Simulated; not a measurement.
Working through a ranking of structure types by relaxed energy of LiRe3 on several prototypes

Program: the program's Python interface.

The cells in order, each with its output:

In [1]:
```python
import dft as az
import numpy as np
import spglib
from tabulate import tabulate
```

In [2]:
```python
CUTOFF_EV = 460
KSPACING = 0.16
FILLING = "cold"
SMEARING_WIDTH = 0.1
```

In [3]:
```python
def fe3al(A, B, a):
    return (
        az.Lattice.fcc(a)
        .space_group(225)
        .atom(A, (0, 0, 0))
        .atom(B, (0.5, 0.5, 0.5))
        .atom(B, (0.25, 0.25, 0.25))
        .primitive()
    )
```

In [4]:
```python
def reo3(A, B, a):
    return (
        az.Lattice.cubic(a)
        .space_group(221)
        .atom(A, (0, 0, 0))
        .atom(B, (0.5, 0, 0))
    )


def cu3au(a_site, b_site, a):
    return (
        az.Lattice.cubic(a)
        .space_group(221)
        .atom(a_site, (0, 0, 0))
        .atom(b_site, (0, 0.5, 0.5))
    )
```

In [5]:
```python
def compute(name, crystal):
    calc = crystal.calculation()
    calc = calc.functional(az.Functional.PBE)
    calc = calc.basis(CUTOFF_EV)
    calc = calc.kpoints(spacing=KSPACING)
    calc = calc.occupations(FILLING, width=SMEARING_WIDTH)
    calc = calc.stress().band_table()
    calc = calc.relax(force_tolerance=0.03, cell=True)
    return calc.run()
```

In [6]:
```python
def space_group(outcome):
    sites = outcome.report["lattice"]["sites"]
    kinds = sorted({site["symbol"] for site in sites})
    cell = (outcome.lattice.cell_ang, [site["position_frac"] for site in sites], [kinds.index(site["symbol"]) for site in sites])
    return spglib.get_spacegroup(cell, symprec=0.01)


def pressure_gpa(outcome):
    return float(np.trace(outcome.report["stress_gpa"]) / 3)
```

In [7]:
```python
# starting lattice constants are rough guesses; the relaxation finds the rest
phases = {}
phases["Fe3Al"] = fe3al("Li", "Re", 6.11)
phases["ReO3"] = reo3("Li", "Re", 4.2)
phases["Cu3Au"] = cu3au("Li", "Re", 3.85)
```

In [8]:
```python
done = {}
for name, crystal in phases.items():
    done[name] = compute(name, crystal)
    print(f"{name}: {done[name].report['energy_sigma0_ev']:.4f} eV, {len(done[name].lattice.sites)} atoms")
```
```text
Fe3Al: -32808.1048 eV, 4 atoms
ReO3: -32798.4943 eV, 4 atoms
Cu3Au: -32807.2107 eV, 4 atoms
```

In [9]:
```python
energy = {name: o.report["energy_sigma0_ev"] / len(o.lattice.sites) for name, o in done.items()}
lowest = min(energy.values())
rows = [(name, len(o.lattice.sites), 1000 * (energy[name] - lowest), space_group(o), pressure_gpa(o)) for name, o in done.items()]
rows.sort(key=lambda row: row[2])
print(tabulate(rows, headers=["phase", "atoms", "dE (meV/atom)", "space group", "P (GPa)"], floatfmt=".4f", tablefmt="plain"))
print("lowest in energy:", rows[0][0])
```
```text
phase      atoms    dE (meV/atom)  space group      P (GPa)
Fe3Al          4           0.0000  Fm-3m (225)      -0.0049
Cu3Au          4         223.5155  Pm-3m (221)      -0.0044
ReO3           4        2402.6157  Pm-3m (221)      -0.0387
lowest in energy: Fe3Al
```

What to keep in mind:
- Total energies depend on the potentials; only differences at equal settings carry meaning.
- Pressure is positive in compression.
- Spin-orbit coupling, which matters for elements this heavy, is left out.
- The cells are built on prototypes, so most aren't the phase found in nature. Rows bear the name of their start, and a relaxation keeps or raises the symmetry. Differences under 10 to 15 meV an atom lie within the error of mesh and functional.
- It ran for 99 s on 1 thread of Arm Neoverse V1, with other jobs on the host, peak memory 0.51 GiB.
